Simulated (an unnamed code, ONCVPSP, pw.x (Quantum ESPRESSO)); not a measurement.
platinum (Pt): does the ONCV potential hold in the solid?

- Element: Pt (Z = 78)
- Generator: ONCVPSP 4.0.1.1 (patched build)
- Type: optimised norm-conserving Vanderbilt (ONCV)
- Functional: PBEsol
- Relativity: scalar-relativistic
- Frozen core: [Kr] 4d10 4f14
- Valence charge: 18
- Reference configuration: 5s2 5p6 5d9 6s1
- Partial waves: 5s+6s: rc 1.60 bohr, ncon 3, nbas 7, qcut 9.4 1/bohr, 2 projectors; 5p: rc 1.55 bohr, ncon 4, nbas 9, qcut 9.7 1/bohr, 3 projectors, debl 3 Ha; 5d: rc 2.25 bohr, ncon 4, nbas 9, qcut 6.6 1/bohr, 2 projectors, debl 2.2 Ha
- Local potential: polynomial inside 1.15 bohr (lpopt 3, dvloc0 3 Ha)
- Core correction: Teter function, fcfact 4.75, rcfact 1.15

Crystal test: fcc Pt in pw.x 7.5, no spin, 14³ k-points, Fermi–Dirac smearing 0.01 Ry, cutoffs 85/340 Ry. The reference is all-electron LAPW (unnamed code) with the same functional, mesh and smearing; V0 and B0 come from Birch–Murnaghan fits to the pressures at five volumes. Errors are pseudo minus all-electron; Δ is the rms difference of the E(V) curves that follow from these fits, minima aligned, over ±6 % about the mean V0. Mesh and smearing are coarse, so the numbers serve the comparison and aren't converged zero-temperature values; the lattice is a test structure that the element need not adopt.

All-electron: a0 = 3.920 Å (V0 = 15.06 Å³/atom), B0 = 284.6 GPa.

Problem. How far does the potential miss the all-electron equation of state?

Solution. mean pressure error (GPa): -2.25; a0 (Å): 3.910; a0 error (%): -0.26; B0 error (%): +1.1; Δ (meV/atom): 7.4.

| V (Å³/atom) | P all-electron (GPa) | P pseudo (GPa) |
| --- | --- | --- |
| 14.299 | 17.04 | 14.32 |
| 14.676 | 7.97 | 5.52 |
| 15.052 | 0.22 | -2.00 |
| 15.428 | -6.39 | -8.40 |
| 15.805 | -12.01 | -13.84 |

Problem. At the middle volume, how do free energy and pressure move when the wave cutoff is lowered (ecutrho kept at four times it)?

Solution.

```
cutoff (Ry)  shift of F (meV/atom)  shift of P (GPa)
         38                +4219.7           -116.05
         51                 +838.0            -43.25
         68                  +44.5             -4.27
```

Input at the middle volume:

```
&control
  calculation='scf', prefix='x', pseudo_dir='./', outdir='./tmp', tstress=.true., disk_io='none'
/
&system
  ibrav=0, nat=1, ntyp=1, ecutwfc=85, ecutrho=340, nbnd=17,
  occupations='smearing', smearing='fd', degauss=0.01
/
&electrons
  conv_thr=1e-09, mixing_beta=0.4, electron_maxstep=70
/
ATOMIC_SPECIES
Pt 1.0 Pt.UPF
CELL_PARAMETERS angstrom
  0.00000000 1.95969314 1.95969314
  1.95969314 0.00000000 1.95969314
  1.95969314 1.95969314 0.00000000
ATOMIC_POSITIONS crystal
Pt 0.0000 0.0000 0.0000
K_POINTS automatic
14 14 14 0 0 0
```

```bash
pw.x < Pt.scf.in > Pt.scf.out
```

Lines of the output:

```
Message from routine setup:
     using ibrav=0 with symmetry is DISCOURAGED, use correct ibrav instead
     lattice parameter (alat)  =       5.2372  a.u.
     unit-cell volume          =     101.5759 (a.u.)^3
     number of electrons       =        18.00
     number of Kohn-Sham states=           17
     kinetic-energy cutoff     =      85.0000  Ry
     charge density cutoff     =     340.0000  Ry
     scf convergence threshold =      1.0E-09
     Exchange-correlation= PBESOL
     number of k points=   104  Fermi-Dirac smearing, width (Ry)=  0.0100
     iteration #  1     ecut=    85.00 Ry     beta= 0.40
     total energy              =    -250.55198248 Ry
     estimated scf accuracy    <       0.08500430 Ry
     iteration #  2     ecut=    85.00 Ry     beta= 0.40
     total energy              =    -250.56303692 Ry
     estimated scf accuracy    <       0.00324356 Ry
     iteration #  3     ecut=    85.00 Ry     beta= 0.40
     total energy              =    -250.56314390 Ry
     estimated scf accuracy    <       0.00059885 Ry
     iteration #  4     ecut=    85.00 Ry     beta= 0.40
     total energy              =    -250.56318002 Ry
     estimated scf accuracy    <       0.00001319 Ry
     iteration #  5     ecut=    85.00 Ry     beta= 0.40
     total energy              =    -250.56318261 Ry
     estimated scf accuracy    <       0.00000063 Ry
     iteration #  6     ecut=    85.00 Ry     beta= 0.40
     total energy              =    -250.56318266 Ry
     estimated scf accuracy    <       0.00000001 Ry
     iteration #  7     ecut=    85.00 Ry     beta= 0.40
     the Fermi energy is    23.5944 ev
!    total energy              =    -250.56318266 Ry
     estimated scf accuracy    <          3.5E-10 Ry
     smearing contrib. (-TS)   =      -0.00649321 Ry
     The total energy is F=E-TS. E is the sum of the following terms:
     one-electron contribution =     -51.62186178 Ry
     hartree contribution      =      37.24075902 Ry
     xc contribution           =     -35.61095492 Ry
     ewald contribution        =    -200.56463177 Ry
     convergence has been achieved in   7 iterations
          total   stress  (Ry/bohr**3)                   (kbar)     P=      -19.96
     Message from routine punch:
     Nothing written, as per user request (disk_io='none')
```

The run at the middle volume (104 k-points, 7 iterations) took about 35 s on one core of a shared host (Neoverse-N1, 64 threads, 124 GiB, load 57).
